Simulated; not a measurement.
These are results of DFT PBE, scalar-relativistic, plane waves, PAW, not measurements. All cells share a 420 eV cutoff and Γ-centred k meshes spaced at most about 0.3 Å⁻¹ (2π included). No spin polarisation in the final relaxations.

All energies are static (0 K, no zero-point motion).

Two relaxed structures of Si₂GeC₃:

1.

Space group P3m1 (No. 156). a = 3.151 Å, b = 3.151 Å, c = 7.721 Å, α = 90.00°, β = 90.00°, γ = 120.00°
```tsv
atom	site	symmetry	x	y	z
Si	1c	3m.	0.6667	0.3333	0.3363
Si	1b	3m.	0.3333	0.6667	0.6625
Ge	1a	3m.	0.0000	0.0000	0.0010
C	1c	3m.	0.6667	0.3333	0.0925
C	1b	3m.	0.3333	0.6667	0.4164
C	1a	3m.	0.0000	0.0000	0.7414
```

2.

Space group P6_3mc (No. 186). a = 3.149 Å, b = 3.149 Å, c = 15.453 Å, α = 90.00°, β = 90.00°, γ = 120.00°
```
atom  site  symmetry       x       y       z
  Si    2b       3m.  0.3333  0.6667  0.2932
  Si    2b       3m.  0.3333  0.6667  0.9562
  Ge    2a       3m.  0.0000  0.0000  0.1255
   C    2a       3m.  0.0000  0.0000  0.9955
   C    2b       3m.  0.3333  0.6667  0.1713
   C    2b       3m.  0.3333  0.6667  0.8332
```

Question: Which form is favoured at zero pressure, and by what margin per atom?

Answer: They are level within the accuracy (2 meV/atom apart, with cell 2 the lower in these runs). Cell 1 has Si and Ge ordered on zinc blende sites, space group P3m1 (No. 156), 11.1 Å³/atom and a gap of 1.34 eV on its mesh; cell 2 has space group P6_3mc (No. 186), 11.1 Å³/atom and a gap of 1.95 eV. Counting C atoms around Ge and Si (those within 1.25 times the shortest such distance or 1.15 times the sum of covalent radii), cell 1 and cell 2 both have Si 4, Ge 4. Both come from invented guesses.

Kohn–Sham gaps at this level usually fall short of measured ones. Cells relaxed within their symmetry can be saddle points.

Of two of the runs behind this (PBE cell relaxation; inputs of 6 to 12 atoms), the shorter needed 80 s of wall time and the longer 2.9 min, on one thread of AMD EPYC (Zen 3). Launch command: `dft run input.yaml --threads 1 --pin off --max-ram 2560MiB --backend cpu --events-out ev --progress --plain --runs-dir out`. The hosts were shared with other jobs. The program was a development build.
